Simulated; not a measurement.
The system is TePd.

```
CELL_PARAMETERS angstrom
4.03477 0.00000 0.00000
-2.01739 3.49422 0.00000
0.00000 0.00000 3.93774
ATOMIC_POSITIONS crystal
Pd 0.00000 0.00000 0.00000
Te 0.66667 0.33333 0.50000
```

Measurements of this composition are mostly on another form, of space group No. 194.

* Program: an electronic-structure code
* Task: single point
* Functional: PBE
* Potentials or basis: all-electron LAPW, scalar-relativistic
* Cutoff: 205 eV (chosen from the basis error)
* Basis error allowed: 0.001 eV/atom
* k mesh: 8 × 8 × 7
* Occupations: fermi-dirac, width 0.05 eV
* Spin: no spin polarisation

On this cell: pressure -11.1 GPa; largest force under 0.003 eV/Å; band gap on the k mesh none (metal or under the smearing width).

The same run follows on a disturbed copy (atoms moved at random, drawn with an rms of 0.05 Å):

```
Pd Te
1.0
     4.03477    0.00000    0.00000
    -2.01739    3.49422    0.00000
     0.00000    0.00000    3.93774
Pd Te
1 1
Direct
  0.00834 0.00324 0.98657
  0.65163 0.32947 0.50535
```

Question: What changes?

Answer: The energy (extrapolated to zero smearing) moves by -3.6 meV/atom; pressure -11.0 GPa; largest force 0.126 eV/Å; band gap on the k mesh none (metal or under the smearing width).

Forces on the atoms (eV/Å):
```
Pd   0.050  0.019 -0.114
Te  -0.050 -0.019  0.114
```

Stress tensor (GPa, compression positive):
```
 -9.52  -0.55  -0.14
 -0.55  -9.24  -0.05
 -0.14  -0.05 -14.21
```

The energy falls, though the first cell shows no forces: that form is unstable against this distortion, unless noise or another electronic state is at work.

Time and hardware: of two timed runs behind this (PBE single point; inputs of 2 atoms), the shorter took 37 s of wall time and the longer 3.1 min, on one thread of Intel Xeon at 2.5 GHz (Skylake/Cascade Lake). Launch command: `dft run input.yaml --threads 1 --pin off --max-ram 3072MiB --backend cpu --events-out ev --progress --plain --runs-dir out`. The hosts were shared, and the program was a development build.
